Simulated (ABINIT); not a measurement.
CuCl: work function with PBE

CuCl, a sheet with vacuum:

```
Cu Cl
1.0
     3.41476    0.00000    0.00000
     0.00000    3.41476    0.00000
     0.00000    0.00000   23.80000
Cu Cl
1 1
Direct
  0.50000 0.50000 0.29412
  0.00000 0.00000 0.29412
```

The cell was built by a generator and needn't be a form met in nature.

```yaml
Program: ABINIT 10.8.3 (patched build)
Task: work function
Functional: PBE
Potentials_or_basis: JTH PAW PBE v2.0
Cutoff: 707 eV
k_mesh: 8 × 8 × 1
Occupations: fermi-dirac, width 0.05 eV
Spin: no spin polarisation
Most_SCF_steps: 120
Fine-grid_cutoff: 1306.15 eV
```

| Property | Result |
| --- | --- |
| Band gap on the k mesh | 0.32 eV, indirect (least direct gap 1.93 eV) |
| Valence electrons inside the program's atomic spheres | Cu 17.34; Cl 4.35 |
| Work function | 3.70 eV |

Levels at points of the mesh, in eV from the valence-band top:
| k point | band 11 | band 12 | band 13 | band 14 | band 15 | band 16 |
| --- | --- | --- | --- | --- | --- | --- |
| (0.00, 0.00, 0.00) | -2.07 | -1.95 | -1.95 | 0.32 | 3.17 | 3.52 |
| (0.50, 0.00, 0.00) | -1.68 | -1.46 | 0.00 | 2.91 | 4.33 | 4.90 |
| (0.50, 0.50, 0.00) | -2.00 | -1.67 | -1.56 | 0.37 | 6.08 | 7.02 |

Wall time 71 s on 4 MPI ranks on Arm Neoverse V2, on a shared host, peak memory 1.1 GiB a rank.

As with any semilocal functional, this PBE gap is likely too small.
